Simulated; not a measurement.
Input

```yaml
crystal:
  lattice:
    - [-2.6870751213, 3.038775438, 1.2828129973]
    - [3.038775438, -2.6870751213, 1.2828129973]
    - [2.3283032306, 2.3283032306, -0.6386732231]
  atoms:
    - { symbol: P, position: [0.9668659313, 0.0331340687, 1.0] }
    - { symbol: P, position: [0.7831340687, 0.2168659313, 0.5] }
hamiltonian:
  xc: pbe
  pseudopotentials:
    kind: paw_fr
    paw:
      P: "pseudopotentials/P.paw"
basis:
  ecutwfc: 420
  fft_grid_basis: typed
kpoints:
  mp_grid: { grid: [13, 13, 9], shift: [0, 0, 0] }
magnetization:
  noncollinear: true
  spin_orbit: true
scf:
  occupations: { method: fermi_dirac, width: 0.1 }
```

and its output:

```
Engine: dft, x86_64-unknown-linux-gnu
Pseudopotentials: kind: paw_fr
Pseudopotential: P, paw_fr, valence charge 5, recommended cutoff 420 eV (normal) 
Functional definition: PBE
  parameter kappa = 0.804
  parameter beta = 0.06672455060314922
  exchange = pbe_x(kappa = kappa, mu = beta*pi^2/3)
  correlation = pbe_c(beta = beta)
non-collinear run that drives no moment, with spin-orbit: no starting moment large enough to seed its density (crystal.atoms[].spin), no starting occupations that ask for one, no magnetisation constraint and no magnetic field, so the semilocal B_xc is pinned to zero
Crystal: 2 atoms, lattice volume = 35.490 Å³
Basis set: ecut = 420 eV, 691 PW (Γ)
Bands: 18, of which v1, the nominal top of the filled ones, is band 10 counted from 1 (9 counted from 0)
Symmetry: 4 space group operations + 4 with time reversal
Magnetic group: BNS 15.86 (UNI 93), of the structure as read, at distance tolerance 3.3e-5 Å
k-points: 413 of 1521
Projection manifold: j_resolved (fully-relativistic pseudo-atomic orbitals)
Non-local potential: P, projectors of the file, l = 0: 2, l = 1: 4, l = 2: 4
PAW form: soft (Blöchl's): semilocal exchange-correlation on the pseudo side does not see the compensation charge
PAW one-centre angular grid: P, 110 points (default); XC on 64 Gauss nodes
Initial density: superposition of atomic densities (chi_scale 0.1, normalization cell)
Initial wavefunctions: pseudopotential atomic-orbital guess
Functional: x = pbe(κ = 0.804, μ = 0.2195149727645171), c = pbe(β = 0.06672455060314922)
SCF iter   1: F=—  HF=-1511.034553 eV  |F-HF|=—  |Δ(HF+E_count)|=         —  Δρ=3.27e-2  dr2=2.40e-1  dr2_m=0.00e0 (ungated)  ethr=3.10e-3  |M|=0.00e0 ∫|m|=0.00e0 μB  |m|>n=0.0e0 m-floor=0.0e0 τ_xc=0.0e0  β_m=0.30  ⟨swp⟩=7.9  Hψ=27558  notcnv=0  defer=136
SCF iter   2: F=—  HF=-1511.019445 eV  |F-HF|=—  |Δ(HF+E_count)|=   1.51e-2  Δρ=2.50e-2  dr2=1.46e-1  dr2_m=0.00e0 (ungated)  ethr=2.40e-3  |M|=0.00e0 ∫|m|=0.00e0 μB  |m|>n=0.0e0 m-floor=0.0e0 τ_xc=0.0e0  β_m=0.65  ⟨swp⟩=1.1  Hψ=5399  notcnv=0  defer=148
SCF iter   3: F=—  HF=-1510.999267 eV  |F-HF|=—  |Δ(HF+E_count)|=   2.02e-2  Δρ=2.93e-3  dr2=5.77e-3  dr2_m=0.00e0 (ungated)  ethr=1.46e-3  |M|=0.00e0 ∫|m|=0.00e0 μB  |m|>n=0.0e0 m-floor=0.0e0 τ_xc=0.0e0  β_m=0.55  ⟨swp⟩=2.9  Hψ=5974  notcnv=0  defer=208
SCF iter   4: F=—  HF=-1510.997728 eV  |F-HF|=—  |Δ(HF+E_count)|=   1.54e-3  Δρ=1.23e-3  dr2=4.41e-4  dr2_m=0.00e0 (ungated)  ethr=5.77e-5  |M|=0.00e0 ∫|m|=0.00e0 μB  |m|>n=0.0e0 m-floor=0.0e0 τ_xc=0.0e0  β_m=0.78  ⟨swp⟩=2.4  Hψ=5050  notcnv=0  defer=250
SCF iter   5: F=—  HF=-1510.997971 eV  |F-HF|=—  |Δ(HF+E_count)|=   2.43e-4  Δρ=2.58e-4  dr2=3.96e-5  dr2_m=0.00e0 (ungated)  ethr=4.41e-6  |M|=0.00e0 ∫|m|=0.00e0 μB  |m|>n=0.0e0 m-floor=0.0e0 τ_xc=0.0e0  β_m=0.81  ⟨swp⟩=2.5  Hψ=5909  notcnv=0  defer=250
SCF iter   6: F=—  HF=-1510.997963 eV  |F-HF|=—  |Δ(HF+E_count)|=   7.49e-6  Δρ=3.62e-5  dr2=7.36e-7  dr2_m=0.00e0 (ungated)  ethr=3.96e-7  |M|=0.00e0 ∫|m|=0.00e0 μB  |m|>n=0.0e0 m-floor=0.0e0 τ_xc=0.0e0  β_m=0.81  ⟨swp⟩=2.3  Hψ=5647  notcnv=0  defer=538
SCF iter   7: F=-1510.997964 eV  HF=-1510.997964 eV  |F-HF|=1.63e-9  |Δ(HF+E_count)|=   2.84e-7  Δρ=4.88e-6  dr2=9.33e-9  dr2_m=0.00e0 (ungated)  ethr=1.00e-9  |M|=0.00e0 ∫|m|=0.00e0 μB  |m|>n=0.0e0 m-floor=0.0e0 τ_xc=0.0e0  ⟨swp⟩=3.0  Hψ=9162  notcnv=0
SCF 1 converged in 7 iterations: F = -1510.997964 eV  dr2 = 9.33e-9
SCF converged after 7 iterations
Magnetization: |M| = 0.0000 μB,  M = (+0.0000, +0.0000, +0.0000) μB
Absolute magnetization: 0.0000 μB (∫|m|)
  site 0: m = (+0.0000, +0.0000, +0.0000) μB, |m| = 0.0000 μB  (R = 0.92 Å)
  site 1: m = (+0.0000, +0.0000, +0.0000) μB, |m| = 0.0000 μB  (R = 0.92 Å)
Free energy (F): -1510.997964 eV
Harris-Foulkes:  -1510.997964 eV  (|F-HF|=1.63e-9)
Internal energy: -1510.975399 eV  (E = F + TS)
E sigma→0 (E₀):  -1510.986681 eV
Entropy (-TS):   -0.022565 eV (-11.282 meV/atom)
Fermi energy:    8.223286 eV
--- Per-component energies (eV) ---
  E_band       = 18.822360
  E_kinetic    = 138.856566
  E_local      = -101.137575  (includes V_loc(G=0)·N_el)
  E_nonlocal   = 67.655376
  E_hartree    = 24.513490
  E_xc         = -122.170536
  E_vxc        = -120.567678  (∫ρ·V_xc dr)
  E_paw        = -1138.592084  (= ΣΔE_a)
  E_vpaw       = -15.010857  (= ΣTr[D̂ρ^β])
  E_aug_tail   = 0.000007  (compensation charges beyond the density's cutoff)
  E_ewald      = -380.100642
  E_smearing   = -0.022565  (= −TS)
  E_closure    = -0.000000  (closes the sum)
  Σ components = -1510.997964   (vs F -1510.997964, Δ=0.00e0)
```

Command:

```sh
dft run input.yaml --threads 1 --pin off --max-ram 3584MiB --backend cpu --events-out ev --progress --plain --runs-dir out
```

On 1 thread of Intel(R) Xeon(R) Platinum 8259CL CPU @ 2.50GHz (Skylake/Cascade Lake) (shared host) this took about 41 s of wall time and 38 s of CPU time.
